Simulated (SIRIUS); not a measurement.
SiC: single point with LDA

Crystal: SiC.

```
Si C
1.0
     2.97508    0.00000    0.00000
     0.00000    4.20842    0.00000
    -1.40385    0.00000    4.77498
Si C
2 2
Direct
  0.86244 0.25000 0.21333
  0.13756 0.75000 0.78667
  0.58702 0.25000 0.68406
  0.41298 0.75000 0.31594
```

The cell was built by a generator and needn't be a form met in nature.

```json
{
  "Program": "SIRIUS 7.10.0",
  "Task": "single point",
  "Functional": "LDA",
  "Potentials or basis": "PseudoDojo 0.4.1 PBE standard (scalar relativistic)",
  "Cutoff": "1127 eV",
  "Density cutoff": "4507 eV",
  "k mesh": "5 × 3 × 3",
  "Occupations": "fermi-dirac, width 0.05 eV",
  "Spin": "no spin polarisation",
  "Libxc names": "[\"XC_LDA_X\", \"XC_LDA_C_PW\"]",
  "Energy tol": "1e-08 Ha",
  "Density tol": "1e-06",
  "Mixer": "anderson",
  "Mixing beta": "0.7",
  "Max scf": "100",
  "Radial cutoff for the potentials' integrals": "6.5 bohr"
}
```

```json
{"Pressure": "-29.3 GPa", "Largest force": "1.330 eV/Å", "Band gap on the k mesh": "none (metal or under the smearing width)"}
```

Forces on the atoms (eV/Å):
```
Si  -0.046  0.000  0.242
Si   0.046  0.000 -0.242
C    0.094  0.000  1.327
C   -0.094  0.000 -1.327
```

Stress tensor (GPa, compression positive):
```
-25.55   0.00   0.85
  0.00 -36.67   0.00
  0.85   0.00 -25.77
```

It took 33 s on 1 thread of Arm Neoverse V1 (shared host), peak memory 0.31 GiB.

Caveat: the k mesh is coarse (spacing up to 0.50 Å⁻¹), so the values aren't converged; the pressure on the cell as given is tens of GPa; the potentials were made for another functional, which shifts forces and pressure.
